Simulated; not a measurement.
# How far is this ZnCd3S4 from the hull?

The calculation used an electronic-structure code, DFT PBE, scalar-relativistic, plane waves, PAW. All cells share a 420 eV cutoff and Γ-centred k meshes spaced at most about 0.3 Å⁻¹ (2π included). No spin polarisation.

Energies over the elements count from the elements' standard structures at the same level, with no fitted energy shifts.

These are static total energies at zero pressure. The reference form of S is held partly by dispersion forces, which this level lacks.

The competitors are the elements and 9 reference phases of this chemical system (from databases or known types, among them Cd2S, CdS, CdS2, Zn3Cd, Zn3CdS4, ZnCd3S4, ZnCdS2, ZnS), relaxed at the same level; other known phases may be missing.

The candidate was reached from: Zn/Cd ordered on a cell of ZnS.

```cif
data_structure
_symmetry_space_group_name_H-M 'P 1'
_symmetry_Int_Tables_number 1
_cell_length_a 4.0987
_cell_length_b 4.0987
_cell_length_c 13.4891
_cell_angle_alpha 90.000
_cell_angle_beta 90.000
_cell_angle_gamma 120.000
_cell_volume 196.25
loop_
_atom_site_label
_atom_site_type_symbol
_atom_site_fract_x
_atom_site_fract_y
_atom_site_fract_z
_atom_site_occupancy
Zn1 Zn 0.33333 0.66667 0.25009 1
Cd1 Cd 0.00000 0.00000 0.00949 1
Cd2 Cd 0.00000 0.00000 0.49267 1
Cd3 Cd 0.66667 0.33333 0.75106 1
S1 S 0.00000 0.00000 0.19959 1
S2 S 0.00000 0.00000 0.68204 1
S3 S 0.33333 0.66667 0.42461 1
S4 S 0.66667 0.33333 0.94046 1
```

**Question.** Is it stable, and against what?

**Answer.** Not stable. Its formation energy is -0.676 eV/atom. The lowest competing mixture at this composition is this:

| phase | space group | source | share of atoms | ΔE_f (eV/atom) |
| --- | --- | --- | --- | --- |
| CdS | P6_3mc (No. 186) | COD | 0.7500 | -0.660 |
| ZnS | F-43m (No. 216) | COD | 0.2500 | -0.822 |

The mixture lies at -0.701 eV/atom, and the candidate lies 25 meV/atom above it. The candidate matches no cell in the subsets of the Crystallography Open Database and the Materials Project at hand. Such a margin is small enough for a metastable phase. Whether it is a true minimum wasn't tested by phonons.
